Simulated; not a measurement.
Method: DFT PBE, scalar-relativistic, plane waves, PAW. Settings: cutoff 420 eV, Γ-centred meshes spaced at most about 0.3 Å⁻¹, and about 0.25 Å⁻¹ or finer for metals (2π included), Gaussian smearing. No spin polarisation.

Temperature and zero-point effects are left out.

Two relaxed structures of NbIn2Se3:

A.

```
Nb In Se
1.0
     3.67068    0.00000    0.00000
    -1.83534    3.17891    0.00000
     0.00000    0.00000   12.61956
Nb In Se
1 2 3
Direct
  0.00000 0.00000 0.00000
  0.66667 0.33333 0.65518
  0.66667 0.33333 0.34482
  0.33333 0.66667 0.87279
  0.33333 0.66667 0.12721
  0.00000 0.00000 0.50000
```

B.

```
Nb In Se
1.0
     3.63877    0.00000    0.00000
     0.00000   14.28972    0.00000
     0.00000    0.00000    6.06272
Nb In Se
2 4 6
Direct
  0.00000 0.49961 0.05759
  0.50000 0.50038 0.55759
  0.50000 0.78487 0.20680
  0.00000 0.93232 0.49347
  0.50000 0.06768 0.99347
  0.00000 0.21513 0.70681
  0.00000 0.61476 0.39116
  0.50000 0.61535 0.89755
  0.00000 0.38465 0.39755
  0.50000 0.38524 0.89116
  0.50000 0.08392 0.45171
  0.00000 0.91608 0.95171
```

Task: Which is lower in energy, and by how much?

Result: B is lower, by 48 meV/atom. A has space group P-6m2 (No. 187), 24.5 Å³/atom and no gap on its mesh; B has space group Pmn2_1 (No. 31), 26.3 Å³/atom and no gap. Counting Se atoms around In and Nb (those within 1.25 times the shortest such distance or 1.15 times the sum of covalent radii, 1.27 where that leaves under three; a plus sign parts nearer from farther groups; a slash parts the counts of unlike sites), A has Nb 6, In 3+3 and B has Nb 6, In 3+1/5. In A, Nb has 6 Se at 2.66 Å; around In lie 3 Se at 2.89 Å and 3 Se at 3.47 Å; Se on a site of symmetry 3m is surrounded by 3 Nb at 2.66 Å; 1 more site not described. In B, Nb has 6 Se at 2.61–2.65 Å; around In on its first site lie 5 Se at 3.04–3.24 Å, 2 In at 3.28 Å and 2 In at 3.64 Å; Se on its first site is surrounded by 3 Nb at 2.61–2.65 Å and 2 In at 3.24 Å; 3 more sites not described. Origin: A, invented; B, invented, then shaken at random and relaxed again.

No dispersion correction is applied, so the spacing and binding between layers, chains or molecules are poorly described (P-6m2), and this can change margins and order among such cells. In P-6m2 an odd number of electrons in the primitive cell allows no gap without spin; a larger cell or a magnetic state could open one. A magnetic state wasn't ruled out in cells without spin, among them P-6m2. Cells relaxed within their symmetry can be saddle points.
